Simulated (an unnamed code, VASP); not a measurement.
## One calculation of Fe, two programs

File INCAR:

```
PREC = Accurate ; ENCUT = 520
EDIFF = 1E-6 ; ISMEAR = -1
SIGMA = 0.1 ; LREAL = F
LASPH = T ; NELM = 80
ALGO = Normal ; ISIF = 2
LWAVE = F ; LCHARG = F
GGA = CA ; NBANDS = 10
```

The input KPOINTS:

```
regular mesh
0
Gamma
  24 24 24
```

File POSCAR:

```
Fe
1.0
   -1.3498227879      1.3498227879      1.3498227879
    1.3498227879     -1.3498227879      1.3498227879
    1.3498227879      1.3498227879     -1.3498227879
Fe
1
Direct
    0.0000000000      0.0000000000      0.0000000000
```

Input for the unnamed code:

```yaml
crystal:
  lattice:
    - [-1.3498227879, 1.3498227879, 1.3498227879]
    - [1.3498227879, -1.3498227879, 1.3498227879]
    - [1.3498227879, 1.3498227879, -1.3498227879]
  atoms:
    - { symbol: Fe, position: [0.0, 0.0, 0.0] }
hamiltonian:
  xc: lda
  pseudopotentials:
    kind: paw
    paw:
      Fe: "pseudopotentials/Fe.paw"
basis:
  ecutwfc: 420
  fft_grid_basis: typed
kpoints:
  mp_grid: { grid: [24, 24, 24], shift: [0, 0, 0] }
magnetization:
  spin_polarized: false
scf:
  occupations: { method: fermi_dirac, width: 0.1 }
  lower_state_search: "off"
output:
  stress: true
  write_density: true
  write_potential: true
  elf: true
  volumetric_format: npy
```

Alike in both runs: task single point; functional LDA; k mesh 24 × 24 × 24; occupations fermi-dirac, width 0.1 eV; no spin polarisation.

```csv
,VASP,unnamed code
version,VASP 6.6.1,unnamed code
potentials or method,"VASP PAW LDA potentials, release 64 (Fe)","plane waves (420 eV) with PAW, scalar-relativistic"
plane-wave cutoff (eV),520,420
valence electrons in the cell,8,16
```

|  | VASP | unnamed code | unnamed code less VASP |
| --- | --- | --- | --- |
| pressure (GPa) | -0.2 | 0.1 | +0.25 |

The two sets of potentials don't hold the same shells in valence. The unnamed code warned: «pseudo_functional_mismatch».

Caveats: the run has no spin polarisation. Spin polarisation is off, so any magnetic state and its effect on volume and gap are missing.

Cost of the runs:

|  | unnamed code | VASP |
| --- | --- | --- |
| wall time | 2 s | not given |
| run on | 2 threads | 1 core |
| processor | Arm Neoverse V2 | AMD EPYC 7R13 (Zen 3) |
| launch command | `dft run input.yaml --threads 2 --pin off --max-ram 5120MiB --backend cpu --events-out ev --progress --plain --runs-dir out` | `mpirun -np 1 vasp_std > vasp.out` |

Each time is that of a single run on a host shared with other jobs, which can slow it. A run may also have computed things that aren't shown. The unnamed code was a development build. These times show the scale of the cost.
